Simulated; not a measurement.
Relaxed sheet of LaSI:

```xyz
3
Lattice="4.4283 0.0000 0.0000 -2.2142 3.8351 0.0000 0.0000 0.0000 32.0000" Properties=species:S:1:pos:R:3 pbc="T T F"
La    0.0000    0.0000   16.3501
S     0.0000    2.5567   17.4243
I     2.2142    1.2784   14.2256
```

Method: DFT PBE+D3(BJ), scalar-relativistic, plane waves, PAW. Settings: cutoff 420 eV, Γ-centred mesh 6×6×1 on the computed 3-atom cell, Gaussian smearing of 0.02 eV; no spin polarisation. The sheet is isolated along c (Coulomb cut-off).

Atoms relax at each strain; gaps are the least on the k mesh and, where one was run, the band path; stress is positive in compression. Unstrained, the thickness is 3.199 Å; its gap was read on the k mesh alone and doesn't compare with the rows, so it is left out.

Problem. How does it respond to strain along x (y held)?

Solution. 
| strain (%) | ΔE (meV/cell) | σxx (N/m) | σyy (N/m) | gap | thickness (Å) |
| --- | --- | --- | --- | --- | --- |
| -2 | 7.2 | 0.68 | 0.24 | 3.23 eV | 3.254 |
| +2 | 6.9 | -0.65 | -0.23 | 3.33 eV | 3.145 |
| +5 | 42.4 | -1.58 | -0.56 | 3.30 eV | 3.067 |

Spin-orbit coupling is left out, which matters for the bands of heavy elements. Empty f levels come out too low without a Hubbard U and can form the conduction band's edge or flat bands above it. The sheet is a generated trial structure of the 1T type, which may not exist.

The stresses at ±2 % give C11 = 33 N/m along the strain and C12 = 12 N/m across it. The energy's curvature, (ΔE₊ + ΔE₋)/(ε²·A) with A = 16.98 Å², gives 33 N/m for C11.

Wall times with 3 atoms in the input, where recorded: PBE+D3(BJ) cell relaxation, 4.7 s; PBE+D3(BJ) relaxation (3 runs), 15 to 17 s each. They ran on 2 threads of AMD EPYC 9R45 (Zen 5). Launch command: `dft run input.yaml --threads 2 --pin off --max-ram 5632MiB --backend cpu --events-out ev --progress --plain --runs-dir out`. Each time covers all that its run computed. The hosts were shared, and the program was a development build.
